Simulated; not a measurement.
## Energy ranking of MgZn3Te4 structures

Theory: DFT PBE, scalar-relativistic, plane waves, PAW. Settings: cutoff 420 eV, Γ-centred meshes spaced at most about 0.3 Å⁻¹, and about 0.25 Å⁻¹ or finer for metals (2π included), Gaussian smearing. No spin polarisation.

The zero of energy is the elements' standard structures at the same level; no fitted shifts are applied.

All energies are static (0 K, no zero-point motion). Only the structures computed here compete, so a lower one can exist. For metals, differences of a few meV/atom aren't resolved. Spin–orbit coupling, which can matter for Te, is left out. Kohn–Sham gaps at this level usually fall short of measured ones. The missing spin–orbit coupling can work the other way here. The reference form of Te is held partly by dispersion forces, which this level lacks.

Invented guesses were relaxed alike, and ends that match in structure were merged. ΔE counts from the first row. Coordination counts Te atoms around Mg and Zn (those within 1.25 times the shortest such distance or 1.15 times the sum of covalent radii, 1.27 where that leaves under three). The ends were matched against large subsets of the Crystallography Open Database and the Materials Project, so a missing match doesn't prove that a structure is unreported.

| # | reached from | type and space group | atoms | Å³/atom | coordination | ΔE (meV/atom) | gap on mesh (eV) | in databases | checks |
| --- | --- | --- | --- | --- | --- | --- | --- | --- | --- |
| 1 | Mg and Zn ordered on zinc blende sites | P-4m2 (No. 115) | 8 | 30.7 | Mg 4, Zn 4 | 0 | 1.28 | no match | phonons real on a 2×2×1 q mesh, imaginary between its points (to 13i cm⁻¹, which can come from the interpolation) |
| 2 | Mg and Zn ordered on zinc blende sites | P-43m (No. 215) | 8 | 30.7 | Mg 4, Zn 4 | 3 | 1.24 | no match | no imaginary mode at Γ (other wave vectors untested) |
| 3 | Mg and Zn ordered on rock salt sites | P4/mmm (No. 123) | 8 | 24.8 | Mg 6, Zn 6 | 247 | 0.00 | no match | - |
| 4 | Mg and Zn ordered on rock salt sites | I4/mmm (No. 139) | 8 | 24.8 | Mg 6, Zn 6 | 250 | 0.00 | no match | - |
| 5 | Mg and Zn ordered on nickel arsenide sites | P-3m1 (No. 164) | 8 | 24.9 | Mg 6, Zn 6 | 252 | 0.00 | no match | - |

The first two are tied within the noise. The first: Space group P-4m2 (No. 115), tetragonal, a = 4.423 Å, c = 12.564 Å. Mg is surrounded by 4 Te at 2.80 Å; around Zn on a site of symmetry 2mm lie 4 Te at 2.69 Å; Zn on a site of symmetry -4m2 is surrounded by 4 Te at 2.68 Å; Te on its first site is surrounded by 4 Zn at 2.68–2.69 Å; Te on its second site is surrounded by 2 Zn at 2.69 Å and 2 Mg at 2.80 Å. Its energy over the elements is −0.561 eV/atom. Whether it is stable depends on the other phases of the system, which aren't compared here. An observed structure of this formula, if there is one, may be missing.

```xyz
8
Lattice="4.4235 0.0000 0.0000 0.0000 4.4235 0.0000 0.0000 0.0000 12.5638" Properties=species:S:1:pos:R:3 pbc="T T T"
Mg    2.2117    2.2117    0.0000
Zn    0.0000    0.0000    9.3277
Zn    2.2117    2.2117    6.2819
Zn    0.0000    0.0000    3.2361
Te    2.2117    0.0000    4.7602
Te    0.0000    2.2117    1.7107
Te    2.2117    0.0000   10.8531
Te    0.0000    2.2117    7.8036
```

The second: Space group P-43m (No. 215), cubic, a = 6.265 Å. Mg has 4 Te at 2.79 Å; Zn has 4 Te at 2.69 Å; around Te lie 3 Zn at 2.69 Å and 1 Mg at 2.79 Å. Counting Te atoms around Mg and Zn, the first and the second both have Mg 4, Zn 4. Shaken at random and relaxed again, row 1 came back. Shaken at random and relaxed again, row 2 came back. Cells without such a test can be saddle points.
